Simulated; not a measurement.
A crystal relaxed with r2SCAN+rVV10 in a plane-wave code has space group R-3m:H (No. 166) and a = 4.044 Å, c = 29.921 Å.

```
atom  site       x       y       z
  As    6c  0.6667  0.3333  0.7282
  Xx    6c  0.3333  0.6667  0.8851
  Xx    3a  0.0000  0.0000  0.0000
```

r2SCAN gives an indirect gap of 0.31 eV, from k = (0.312, 0.432, 0.432) to k = (0.318, 0.417, 0.417); the least direct gap is 0.34 eV at k = (0.318, 0.417, 0.417). The HSE06 gap is indirect, 0.51 eV (k = (0.312, 0.432, 0.432) to k = (0.318, 0.417, 0.417)), below the direct gap of 0.54 eV at k = (0.318, 0.417, 0.417). Meshes: r2SCAN 8×8×8, HSE06 4×4×4.

Q: Which element is Xx?
A. Se
B. O
C. Te
D. S

A: C. Xx is Te: As2Te3 built on the tetradymite prototype. As is surrounded by 6 Te at 2.83–2.97 Å; Te is surrounded by 3 As at 2.83 Å; Te is surrounded by 6 As at 2.97 Å.

(Calculated; spin-unpolarised; the phase may be known or hypothetical.)

Spin-orbit coupling is left out, which matters wherever the heavy atoms make up the band edges.

Where an edge lies off the special points, it is a point of the mesh or the k point where a search put PBE's edge or least direct gap, reused for the other functionals, whose own edges may lie a little apart.

Coordinates of k points refer to the reciprocal vectors of the primitive cell of the runs.

Timing: 7 timed runs behind this (inputs of 5 atoms) needed 11 s to 2.1 min of wall time each (median 45 s), on 2 threads of AMD EPYC 7R13 (Zen 3), plus one NVIDIA H100 GPU for 2 of the runs. Among them: PBE band structure, 11 s on 2 threads; r2SCAN+rVV10 relaxation, 2.1 min on 2 threads. This isn't a like-for-like benchmark. The hosts were shared, so the times are rough. The program was a development build.
